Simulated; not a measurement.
Method: DFT PBE, scalar-relativistic, plane waves, PAW. All cells share a 420 eV cutoff and Γ-centred k meshes spaced at most about 0.3 Å⁻¹ (about 0.25 or finer for metals, 2π included). Collinear spin in cells that started with moments and kept them past the coarse steps, no spin elsewhere.

Temperature and zero-point effects are left out.

Two forms of TiGe2 were relaxed alike.

A. (site moments Ti 0.4 μB)

```cif
data_structure
_symmetry_space_group_name_H-M 'R-3m:H'
_symmetry_Int_Tables_number 166
_cell_length_a 4.3991
_cell_length_b 4.3991
_cell_length_c 10.5902
_cell_angle_alpha 90.000
_cell_angle_beta 90.000
_cell_angle_gamma 120.000
_cell_volume 177.48
loop_
_atom_site_label
_atom_site_type_symbol
_atom_site_symmetry_multiplicity
_atom_site_Wyckoff_symbol
_atom_site_fract_x
_atom_site_fract_y
_atom_site_fract_z
_atom_site_occupancy
Ti1 Ti 3 a 0.00000 0.00000 0.00000 1
Ge1 Ge 6 c 0.33333 0.66667 0.91922 1
```

B. (no spin)

```cif
data_structure
_symmetry_space_group_name_H-M 'P4/mmm'
_symmetry_Int_Tables_number 123
_cell_length_a 2.8992
_cell_length_b 2.8992
_cell_length_c 6.1696
_cell_angle_alpha 90.000
_cell_angle_beta 90.000
_cell_angle_gamma 90.000
_cell_volume 51.86
loop_
_atom_site_label
_atom_site_type_symbol
_atom_site_symmetry_multiplicity
_atom_site_Wyckoff_symbol
_atom_site_fract_x
_atom_site_fract_y
_atom_site_fract_z
_atom_site_occupancy
Ti1 Ti 1 a 0.00000 0.00000 0.00000 1
Ge1 Ge 2 h 0.50000 0.50000 0.29698 1
```

Task: Which would you expect to be lower, and how large is the difference?

Result: B is lower, by 0.38 eV/atom. A has space group R-3m (No. 166), 19.7 Å³/atom and no gap on its mesh; B has space group P4/mmm (No. 123), 17.3 Å³/atom and no gap. B holds Ge–Ge pairs (shortest 2.51 Å); in A the shortest Ge–Ge distance is 3.06 Å. Their magnetic states differ too. The denser one is the lower, and pressure would at first widen the difference. In A, Ti has 8 Ge at 2.67–2.68 Å; around Ge lie 4 Ti at 2.67–2.68 Å and 6 Ge at 3.06–3.12 Å. In B, Ti is surrounded by 8 Ge at 2.75 Å and 4 Ti at 2.90 Å; around Ge lie 1 Ge at 2.51 Å, 4 Ti at 2.75 Å and 4 Ge at 2.90 Å. Both come from invented guesses. The part of the Crystallography Open Database at hand lists TiGe2 in space group No. 70, which no cell shown has.

The magnetic state reached may not be the lowest. Cells relaxed within their symmetry can be saddle points. Some candidate types were left out of the draw beforehand, so a known form may be missing.

Cost: of two of the runs behind this (PBE cell relaxation; inputs of 3 atoms), the shorter took 61 s of wall time and the longer 5.2 min, on one thread of Arm Neoverse V1. Launch command: `dft run input.yaml --threads 1 --pin off --max-ram 2560MiB --backend cpu --events-out ev --progress --plain --runs-dir out`. The hosts were shared, so the times are rough. The program was a development build.
